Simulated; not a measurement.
# Energy ranking of Be₂TeSe₂ structures

Theory: DFT PBE, scalar-relativistic, plane waves, PAW. All cells share a 420 eV cutoff and Γ-centred k meshes spaced at most about 0.3 Å⁻¹ (about 0.25 or finer for metals, 2π included). No spin polarisation.

Energies over the elements count from the elements' standard structures at the same level, with no fitted energy shifts.

Temperature and zero-point effects are left out. Only the structures computed here compete, so a lower one can exist. No dispersion correction is applied, so the spacing and binding between layers, chains or molecules are poorly described (P-3m1, I4/mmm, R-3m, P6/mmm at 28.6 Å³/atom, P6/mmm at 30.0 Å³/atom), and this can change margins and order among such cells. These runs have no spin–orbit coupling, which can matter for Te. The reference forms of Se and Te are held partly by dispersion forces, which this level lacks.

Invented guesses were relaxed alike, and ends that match in structure were merged. ΔE counts from the first row. Coordination counts Se or Te atoms around Be (for each partner element, those within 1.25 times its shortest distance or 1.15 times the sum of covalent radii, where it is the nearest in units of that sum or under 1.3). The ends were matched against large subsets of the Crystallography Open Database and the Materials Project, so a missing match doesn't prove that a structure is unreported.

| # | reached from | type and space group | atoms | Å³/atom | coordination | ΔE (meV/atom) | gap on mesh (eV) | in databases |
| --- | --- | --- | --- | --- | --- | --- | --- | --- |
| 1 | Gd2SO2 type (P-3m1) | P-3m1 (No. 164) | 5 | 26.7 | Be 4 | 0 | 0.00 | no match |
| 2 | YFe2Ge2 type (I4/mmm) | I4/mmm (No. 139) | 5 | 28.2 | Be 4 | 11 | 0.00 | no match |
| 3 | Ta2VC2 type (R-3m) | R-3m (No. 166) | 5 | 32.7 | Be 3 | 131 | 0.00 | no match |
| 4 | random cell | P6/mmm (No. 191) | 5 | 28.6 | Be 1 | 1065 | 0.00 | no match |
| 5 | random cell | P6/mmm (No. 191) | 5 | 30.0 | Be 3 | 1160 | 0.00 | no match |

The lowest: Space group P-3m1 (No. 164), trigonal, a = 3.540 Å, c = 12.299 Å. Around Be lie 4 Se at 2.20–2.31 Å and 3 Be at 2.53 Å; Te is surrounded by 6 Te at 3.54 Å; Se has 4 Be at 2.20–2.31 Å. Its energy over the elements is −0.41 eV/atom. Whether it is stable depends on the other phases of the system, which aren't compared here. An observed structure of this formula, if there is one, may be missing.

Space group P-3m1 (No. 164). a = 3.540 Å, b = 3.540 Å, c = 12.299 Å, α = 90.00°, β = 90.00°, γ = 120.00°
| atom | site | symmetry | x | y | z |
| --- | --- | --- | --- | --- | --- |
| Be | 2d | 3m. | 0.6667 | 0.3333 | 0.4391 |
| Te | 1a | -3m. | 0.0000 | 0.0000 | 0.0000 |
| Se | 2d | 3m. | 0.3333 | 0.6667 | 0.3733 |

The second: Space group I4/mmm (No. 139), tetragonal, a = 3.464 Å, c = 23.514 Å. Be is surrounded by 4 Se at 2.23 Å and 4 Be at 2.45 Å; Te has 4 Te at 3.46 Å; around Se lie 4 Be at 2.23 Å. Counting Se or Te atoms around Be, the first and the second both have Be 4. Cells relaxed within their symmetry can be saddle points. Some structure types and database cells were kept out of the candidates from the start, so a known form may be missing.
